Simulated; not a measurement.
**N started in the widest void in bixbyite In2O3, 81 atoms, charge −1**

All numbers below come from DFT, PBEsol, PAW, plane waves.

Command:

```sh
dft run in.yaml --threads 8 --pin off --max-ram 118750MiB --runs-dir r --events-out ev --progress --plain --backend cuda --devices 0,
```

The input less its lattice and atoms:

```yaml
crystal:
  symmetry: { detect: false }
kpoints:
  mp_grid: { grid: [1, 1, 1], shift: [0.25, 0.25, 0.25] }
hamiltonian:
  xc: pbesol
total_charge: -1
scf:
  occupations: { method: fermi_dirac, width: 0.01 }
relax:
  f_tol: 0.03
  max_steps: 80
  escape_saddle: false
  adjacent_minimum: "off"
output:
  forces: true
  eigenvalues: true
  populations: true
  charged_corrections: { epsilon: 9 }
```

Start:

```
In O N
1.0
    10.16144    0.00000    0.00000
     0.00000   10.16144    0.00000
     0.00000    0.00000   10.16144
In O N
32 48 1
Cartesian
  2.5384 2.5033 2.5160
  4.7311 10.1595 2.5349
  0.3574 10.1360 7.6163
  2.5862 4.7150 0.0562
  7.6119 0.3115 10.1328
  10.1303 2.5269 4.7425
  0.0092 7.5981 0.3432
  0.3457 5.0875 2.5596
  2.5504 0.3050 5.0689
  5.0730 2.5604 0.3637
  5.4329 5.0743 2.5541
  7.6364 5.4481 0.0213
  2.5508 9.8328 0.0011
  5.0860 2.5160 5.3746
  5.4171 0.0097 7.6183
  9.8289 0.0127 2.5359
  7.6318 2.5418 2.5333
  7.6419 4.7528 5.0625
  2.5337 5.4006 5.1017
  10.1382 7.6165 5.4234
  0.0058 2.5343 9.8286
  2.5336 7.6118 2.5553
  5.0420 7.6031 4.7549
  2.5396 2.5476 7.6351
  4.7034 5.1089 7.6407
  7.6006 7.6330 7.6546
  2.5503 7.6136 7.5990
  7.6068 7.5971 2.5247
  7.6152 2.5362 7.6097
  9.7964 5.0588 7.6151
  7.5913 9.8119 5.1008
  5.0900 7.6246 9.8288
  3.9477 1.5656 3.8733
  6.2022 3.4731 3.8817
  1.1354 1.5420 6.2710
  3.8612 3.9534 1.6000
  3.9217 6.1777 3.4930
  6.3034 1.1044 1.5402
  1.5833 3.8649 3.9884
  3.5137 3.8613 6.1596
  1.5848 6.2770 1.1330
  1.1156 3.5201 1.1944
  1.1927 1.1346 3.5083
  3.5209 1.1792 1.0926
  6.2014 6.6521 1.2261
  3.9606 8.6094 1.1799
  8.6019 8.9829 1.0838
  6.6273 3.8727 1.1285
  8.9824 1.1090 8.5995
  6.6545 1.1962 6.1891
  8.5882 1.1735 3.9992
  3.8903 1.0974 6.6695
  9.0523 3.5387 6.2781
  9.0444 1.5959 1.2244
  8.9631 3.9724 3.4911
  8.9743 6.2031 1.5665
  1.1055 8.5686 8.9766
  1.1779 6.2244 6.6430
  1.1851 3.9687 8.6079
  1.1275 6.6276 3.8731
  6.2902 8.9959 3.4898
  1.2229 9.0549 1.5699
  3.5138 8.9767 3.9331
  1.5562 8.9529 6.2275
  3.5082 6.2868 9.0390
  3.9476 3.5218 8.9315
  6.1937 1.5851 8.9637
  1.5888 1.2081 9.0387
  9.0465 6.6825 9.0045
  8.9732 9.0191 6.6466
  6.6563 8.9390 9.0517
  6.1969 8.6234 6.3037
  3.9493 6.6442 6.2570
  9.0522 8.5930 3.8751
  6.2480 6.1753 8.5989
  6.2776 3.9833 6.6652
  3.8723 9.0549 8.6222
  8.6097 6.2963 6.1804
  6.6543 6.2997 3.9602
  8.6057 3.8673 9.0120
  6.2156 6.2494 6.3227
```

Steps:

```tsv
step	energy less the first (eV)	largest force component (eV/Å)
start	0.000	2.174
1	-1.409	0.713
2	-1.709	0.405
3	-1.766	0.092
4	-1.776	0.038
5	-1.777	0.021
```

End:

```
In O N
1.0
    10.16144    0.00000    0.00000
     0.00000   10.16144    0.00000
     0.00000    0.00000   10.16144
In O N
32 48 1
Direct
  0.25127 0.25096 0.25122
  0.46687 0.99867 0.25220
  0.02990 0.99994 0.74801
  0.25206 0.46664 0.99891
  0.74799 0.02981 0.99999
  0.99881 0.25198 0.46706
  0.00021 0.74780 0.03033
  0.03397 0.49984 0.25073
  0.25064 0.03361 0.49991
  0.50022 0.25027 0.03371
  0.53597 0.50016 0.24821
  0.75321 0.53116 0.00329
  0.24921 0.96778 0.00136
  0.50041 0.24874 0.53595
  0.53221 0.00094 0.75228
  0.96790 0.00114 0.24923
  0.74988 0.24988 0.25257
  0.74391 0.47039 0.50487
  0.24832 0.53591 0.50039
  0.00238 0.75229 0.53212
  0.00147 0.24875 0.96816
  0.25213 0.74988 0.25044
  0.50533 0.74217 0.46807
  0.25059 0.25174 0.75010
  0.46757 0.50608 0.74454
  0.73832 0.73575 0.73897
  0.24521 0.75342 0.75324
  0.75294 0.75347 0.24549
  0.75368 0.24531 0.75296
  0.96797 0.49847 0.74985
  0.75002 0.96657 0.49933
  0.49920 0.74926 0.96796
  0.39052 0.15465 0.38315
  0.60922 0.34591 0.38500
  0.10956 0.15596 0.61812
  0.38313 0.39007 0.15444
  0.38442 0.60836 0.34525
  0.61802 0.10885 0.15591
  0.15471 0.38282 0.39056
  0.34606 0.38478 0.60933
  0.15615 0.61783 0.10937
  0.11129 0.34559 0.11897
  0.11868 0.11113 0.34582
  0.34585 0.11862 0.11123
  0.61040 0.65726 0.11954
  0.38975 0.84649 0.11853
  0.84849 0.88212 0.10697
  0.65568 0.37982 0.11181
  0.88223 0.10676 0.84850
  0.65623 0.11759 0.61084
  0.84647 0.11822 0.39028
  0.38076 0.11096 0.65543
  0.88838 0.34358 0.61955
  0.88942 0.15366 0.11849
  0.88160 0.39051 0.34687
  0.88583 0.61005 0.15177
  0.10696 0.84843 0.88243
  0.11907 0.61015 0.65737
  0.11888 0.38935 0.84681
  0.11122 0.65540 0.38041
  0.61952 0.88854 0.34446
  0.11836 0.88932 0.15397
  0.34689 0.88154 0.39032
  0.15074 0.88587 0.60996
  0.34340 0.61971 0.88826
  0.39070 0.34654 0.88171
  0.61016 0.15096 0.88520
  0.15396 0.11805 0.88948
  0.88716 0.65288 0.87818
  0.87740 0.88603 0.65415
  0.65384 0.87710 0.88638
  0.60174 0.86074 0.61325
  0.37016 0.66821 0.61355
  0.89256 0.84829 0.37986
  0.61301 0.59922 0.86717
  0.61638 0.37307 0.66592
  0.38000 0.89221 0.84866
  0.86510 0.61279 0.60147
  0.66561 0.61581 0.37181
  0.84893 0.37921 0.89269
  0.61048 0.60946 0.61691
```

Self-consistency was reached.

Time: 9.4 s of wall time on one NVIDIA GB300 with 8 processor threads, on a host shared with other runs; peak host memory 2.1 GiB.

**Question.** How much energy did the relaxation gain, and which atom moved most?

**Answer.** 1.78 eV in 5 steps, from a start with small random displacements (neighbours that lie too close to an added atom are first pushed off); atom 73 (O) moved 0.24 Å, the median atom 0.04 Å (drift of the whole cell removed).

The run had no spin, and a state with a moment may lie lower. The one k point has no symmetry partners, which can distort the end along one axis.
